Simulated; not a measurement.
**KMo3: from a trial structure to a relaxed crystal**

The calculation used an electronic-structure code, DFT PBE, scalar-relativistic, plane waves, PAW. Cutoff 420 eV, Γ-centred k mesh, Gaussian smearing, no spin polarisation in the final step.

A relaxed cell is given with its space group left out.

```
K Mo
1.0
     5.23756    0.00000    0.00000
     0.00000    5.23756    0.00000
     0.00000    0.00000    5.23756
K Mo
2 6
Direct
  0.00000 0.00000 0.00000
  0.50000 0.50000 0.50000
  0.00000 0.50000 0.25000
  0.00000 0.50000 0.75000
  0.25000 0.00000 0.50000
  0.75000 0.00000 0.50000
  0.50000 0.75000 0.00000
  0.50000 0.25000 0.00000
```

Energies over the elements count from the elements' standard structures at the same level, with no empirical corrections.

Question: What space group does it have?

Answer: Pm-3n (No. 223). Conventional cell: a = 5.238 Å. K is coordinated by 12 Mo at 2.93 Å; Mo has 2 Mo at 2.62 Å, 4 K at 2.93 Å and 8 Mo at 3.21 Å.

Question: How far does it lie from the elements in energy?

Answer: 1.78 eV/atom.

Question: Is it a metal?

Answer: Yes, bands cross the Fermi level on the 8×8×8 mesh.

The final run used a 8×8×8 mesh on its 8-atom cell and 0.10 eV smearing. The k mesh leaves about 4 meV/atom of noise in metals. The cell came from a trial start, so KMo3 may not exist in this structure.

Cost: 3 runs of about 1.7 core-minutes in all, on Intel Xeon Processor @ 2.70GHz (shared hosts).